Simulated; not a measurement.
# ZrAl2: from a trial structure to a relaxed crystal

These are results of an electronic-structure code, DFT PBE, scalar-relativistic, plane waves, PAW, not measurements. Cutoff 420 eV, Γ-centred k mesh, Gaussian smearing, no spin polarisation in the final step.

The start puts ZrAl2 on the sites of a reported YCd2 cell (P-3m1, No. 164), with Zr in place of Y, Al in place of Cd, at a guessed volume.

```xyz
3
Lattice="4.3735 0.0000 0.0000 -2.1868 3.7876 0.0000 0.0000 0.0000 3.1363" Properties=species:S:1:pos:R:3 pbc="T T T"
Zr    0.0000    0.0000    0.0000
Al    0.0000    2.5250    1.5001
Al    2.1868    1.2625    1.6362
```

Cell and atoms relax at zero pressure; the relaxation can't lower the symmetry of the start. After a coarse first stage the cell is made exact in the group found at 0.06 Å.

Formation energies are uncorrected and refer to the elements' standard structures at the same level.

What does it relax into?

It ends in P6/mmm (No. 191). Conventional cell: a = 4.412 Å, c = 3.225 Å. Around Zr lie 12 Al at 3.01 Å and 2 Zr at 3.23 Å; around Al lie 3 Al at 2.55 Å, 6 Zr at 3.01 Å and 2 Al at 3.23 Å.

```
Zr Al
1.0
     4.41239    0.00000    0.00000
    -2.20620    3.82124    0.00000
     0.00000    0.00000    3.22512
Zr Al
1 2
Direct
  0.00000 0.00000 0.00000
  0.33333 0.66667 0.50000
  0.66667 0.33333 0.50000
```

What are its volume, energy, density and gap?

The volume per atom is 18.13 Å³ and the density is 4.43 g/cm³. The energy over the elements is -0.44 eV/atom and the gap on the 12×12×14 mesh is 0 eV (a metal).

The final run used a 12×12×14 mesh on its 3-atom cell and 0.10 eV smearing. The k mesh leaves about 4 meV/atom of noise in metals. Symmetry constrained the relaxation, so the result can be a saddle point. The steps took roughly 50 core-seconds in all.